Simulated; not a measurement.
**Relaxing potassium (fcc)**

Computed with an electronic-structure code, DFT, revPBE, plane waves (420 eV) with PAW, scalar-relativistic. The PAW files were generated under PBE, with cores re-solved for the functional.

k-point mesh 8×8×8, Fermi-Dirac smearing 0.1 eV, no spin polarisation. Cell and atoms relax.

Starting structure:

```cif
data_structure
_symmetry_space_group_name_H-M 'P 1'
_symmetry_Int_Tables_number 1
_cell_length_a 4.6549
_cell_length_b 4.6549
_cell_length_c 4.6549
_cell_angle_alpha 60.000
_cell_angle_beta 60.000
_cell_angle_gamma 60.000
_cell_volume 71.32
loop_
_atom_site_label
_atom_site_type_symbol
_atom_site_fract_x
_atom_site_fract_y
_atom_site_fract_z
_atom_site_occupancy
K1 K 0.00000 0.00000 0.00000 1
```

Q: What cell does the relaxation end in?

A: Fm-3m with a = 6.843 Å; 80.11 Å³ per atom against 71.32 at the start (12.3 %).

Q: How much energy does the relaxation gain?

A: 11.4 meV per atom.

Path of the relaxation (the plane waves are chosen anew near the end, which can shift the energy a little):

```json
{"step": "0", "E − E(final) (meV/atom)": "11.39", "V (Å³/atom)": "71.323", "P (GPa)": "0.45", "max force (eV/Å)": "0.000"}
{"step": "1", "E − E(final) (meV/atom)": "8.86", "V (Å³/atom)": "72.296", "P (GPa)": "0.39", "max force (eV/Å)": "0.000"}
{"step": "2", "E − E(final) (meV/atom)": "0.19", "V (Å³/atom)": "79.103", "P (GPa)": "0.05", "max force (eV/Å)": "0.000"}
{"step": "3", "E − E(final) (meV/atom)": "0.04", "V (Å³/atom)": "80.105", "P (GPa)": "0.01", "max force (eV/Å)": "0.000"}
{"step": "4", "E − E(final) (meV/atom)": "0.00", "V (Å³/atom)": "80.105", "P (GPa)": "0.01", "max force (eV/Å)": "0.000"}
```

Timing: the revPBE relaxation behind this took 4.4 s (wall time) on 2 threads (processor not recorded). The program was a development build.
